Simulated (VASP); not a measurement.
# C, elastic tensor from stress against strain: which settings are enough?

C, Fd-3m (no. 227), 2 atoms in the cell. HSE06, elastic tensor from stress against strain; PAW potentials C (PBE set). VASP 6.6.1.

Wanted: bulk modulus within 3 %; shear modulus within 6 %.

Geometry: relaxed with this functional.

The series start from Plane-wave cutoff (eV): 520; k mesh: 7x7x7; Strain step: 0.005. Each series keeps the choices made before it, and each single choice may use up half of a tolerance. Times cover all steps of a run.

## Plane-wave cutoff (eV)

| Plane-wave cutoff (eV) | Bulk modulus (GPa) | Shear modulus (GPa) | Time (s) |
|---|---|---|---|
| 460 | 473.8 | 562.3 | 424 |
| 520 | 474.4 | 562.9 | 398 |
| 600 (reference) | 472.9 | 562.9 | 417 |

## k mesh

| k mesh | Bulk modulus (GPa) | Shear modulus (GPa) | Time (s) |
|---|---|---|---|
| 6x6x6 | 474 | 561.5 | 228 |
| 7x7x7 | 473.8 | 562.3 | 424 |
| 9x9x9 (reference) | 472.7 | 562.5 | 1271 |

## Strain step

| Strain step | Bulk modulus (GPa) | Shear modulus (GPa) | Time (s) |
|---|---|---|---|
| 0.005 | 474 | 561.5 | 228 |
| 0.0025 | 475.6 | 562.5 | 175 |
| 0.01 | 473.9 | 561.2 | 180 |

## Question

The rows run from the loosest to the tightest (no order: strain step). For each series: choose the loosest value from which every tighter one stays within half of the tolerance; where there is no order, keep the first row unless others stay within half of the tolerance and take at least 30 % less time, and then take the fastest.

## Answer

- Plane-wave cutoff (eV): 460
- k mesh: 6x6x6
- Strain step: 0.005

## All choices together

| Input | Bulk modulus (GPa) | Shear modulus (GPa) | Time (s) |
|---|---|---|---|
| program defaults, k mesh 7x7x7 (naive) | 477.6 | 560.9 | 156 |
| chosen settings | 474 | 561.5 | 228 |
| reference settings throughout | 472.8 | 563.5 | 1202 |

The tolerance is met.

## The input

INCAR:
```
SYSTEM = C
PREC = Accurate
ENCUT = 460
EDIFF = 1E-7
ISMEAR = 0
SIGMA = 0.02
LREAL = .False.
LASPH = .True.
ALGO = All
NELM = 120
LWAVE = .False.
LCHARG = .False.
GGA = PE
LHFCALC = .True.
HFSCREEN = 0.2
PRECFOCK = Fast
ISIF = 2
KPAR = 8
IBRION = 2
NSW = 30
EDIFFG = -0.002
```

KPOINTS:
```
Automatic mesh
0
Gamma
  6 6 6
  0 0 0
```

POSCAR.step1:
```
C
 1.0000000000000000
     0.0000000000000000    1.7729280832833925    1.7729280832833925
     1.7640634428669755    0.0000000000000000    1.7729280832833925
     1.7640634428669755    1.7729280832833925    0.0000000000000000
 C
   2
Direct
  0.7500000000000000  0.7500000000000000  0.7499999999999999
  0.5000000000000000  0.5000000000000000  0.5000000000000000
```

POSCAR.step2:
```
C
 1.0000000000000000
     0.0000000000000000    1.7729280832833925    1.7729280832833925
     1.7817927236998092    0.0000000000000000    1.7729280832833925
     1.7817927236998092    1.7729280832833925    0.0000000000000000
 C
   2
Direct
  0.7500000000000001  0.7500000000000001  0.7499999999999998
  0.5000000000000000  0.5000000000000000  0.5000000000000000
```

POSCAR.step3:
```
C
 1.0000000000000000
     0.0000000000000000    1.7684957630751841    1.7684957630751841
     1.7729280832833925   -0.0044323202082085    1.7729280832833925
     1.7729280832833925    1.7729280832833925   -0.0044323202082085
 C
   2
Direct
  0.7500000000000001  0.7499999999999999  0.7499999999999999
  0.5000000000000000  0.5000000000000000  0.4999999999999999
```

POSCAR.step4:
```
C
 1.0000000000000000
     0.0000000000000000    1.7773604034916008    1.7773604034916008
     1.7729280832833925    0.0044323202082085    1.7729280832833925
     1.7729280832833925    1.7729280832833925    0.0044323202082085
 C
   2
Direct
  0.7499999999999998  0.7500000000000000  0.7500000000000000
  0.5000000000000000  0.5000000000000001  0.4999999999999999
```

Commands (each step's output is kept before the next begins):
```
cat potpaw_PBE.64/C/POTCAR > POTCAR
cp POSCAR.step1 POSCAR
mpirun -np 8 vasp_std > vasp.out
rm WAVECAR CHG
cp POSCAR.step2 POSCAR
mpirun -np 8 vasp_std > vasp.out
rm WAVECAR CHG
cp POSCAR.step3 POSCAR
mpirun -np 8 vasp_std > vasp.out
rm WAVECAR CHG
cp POSCAR.step4 POSCAR
mpirun -np 8 vasp_std > vasp.out
```

The naive input happens to agree within the tolerance here, in 156 s.

Limits: the cell was relaxed beforehand at a higher cutoff and on a dense mesh; whether these settings would do for relaxing it wasn't tried.

The chosen input took VASP 6.6.1 228 s on 8 cores (Intel Xeon 6975P-C (Granite Rapids)), a shared host.

## An input that fails: stress not computed (ISIF 0)

It runs to its end, but its output holds no elastic tensor.

Changes against the starting input:
```
(all steps)
- ISIF = 2
+ ISIF = 0
```
